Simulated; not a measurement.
Al₅GaSb₆ (P3m1)

Computed with DFT PBE, scalar-relativistic, plane waves, PAW.

Cutoff 420 eV; k points 12×12×2 on the computed 12-atom cell (Γ-centred); Gaussian smearing, width 0.02 eV; no spin polarisation.

The structure is relaxed at this level of theory with its symmetry kept, and needn't be the ground state of this composition.

```yaml
crystal:
  lattice:
    - [4.38760, 0.00000, 0.00000]
    - [-2.19380, 3.79978, 0.00000]
    - [0.00000, 0.00000, 21.67542]
  atoms:
    - { symbol: Al, position: [0.66667, 0.33333, 0.16677] }
    - { symbol: Al, position: [0.66667, 0.33333, 0.50015] }
    - { symbol: Al, position: [0.66667, 0.33333, 0.83321] }
    - { symbol: Al, position: [0.33333, 0.66667, 0.00005] }
    - { symbol: Al, position: [0.33333, 0.66667, 0.33349] }
    - { symbol: Ga, position: [0.33333, 0.66667, 0.66703] }
    - { symbol: Sb, position: [0.66667, 0.33333, 0.29151] }
    - { symbol: Sb, position: [0.66667, 0.33333, 0.62499] }
    - { symbol: Sb, position: [0.66667, 0.33333, 0.95804] }
    - { symbol: Sb, position: [0.33333, 0.66667, 0.12479] }
    - { symbol: Sb, position: [0.33333, 0.66667, 0.45824] }
    - { symbol: Sb, position: [0.33333, 0.66667, 0.79152] }
```

(1) Formation energy from the elements' standard states (uncorrected)?

(2) Kohn–Sham band gap?

(3) Orbital (Löwdin) character of the top 1 eV of the valence band?

(4) Orbital (Löwdin) character of the lowest 1 eV of the conduction band?

Spin-orbit coupling is left out, which matters for the bands of heavy elements.

Results:

(1) -0.163 eV/atom.

(2) 0.48 eV.

(3) Sb 5p 73 %, Al 3p 19 %.

(4) Al 3p 26 %, Sb 5p 22 %, Al 3s 17 %, Sb 5s 14 %, Ga 4s 9 %, unprojected 7 %.

The cell was found from a structure generator's guess, not taken from experiment. Kohn–Sham gaps at this level usually fall short of measured ones. Löwdin shares on free-atom orbitals overweight diffuse shells in the empty bands.

Wall-clock times with 12 atoms in the input, where recorded: PBE cell relaxation, 5.8 min; PBE single point, 8.1 min. They ran on one thread of Intel Xeon Platinum 8488C (Sapphire Rapids). Launch command: `dft run input.yaml --threads 1 --pin off --max-ram 2560MiB --backend cpu --events-out ev --progress --plain --runs-dir out`. The times give a sense of scale, and aren't a controlled comparison. The hosts were shared, so the times are rough. The program was a development build.
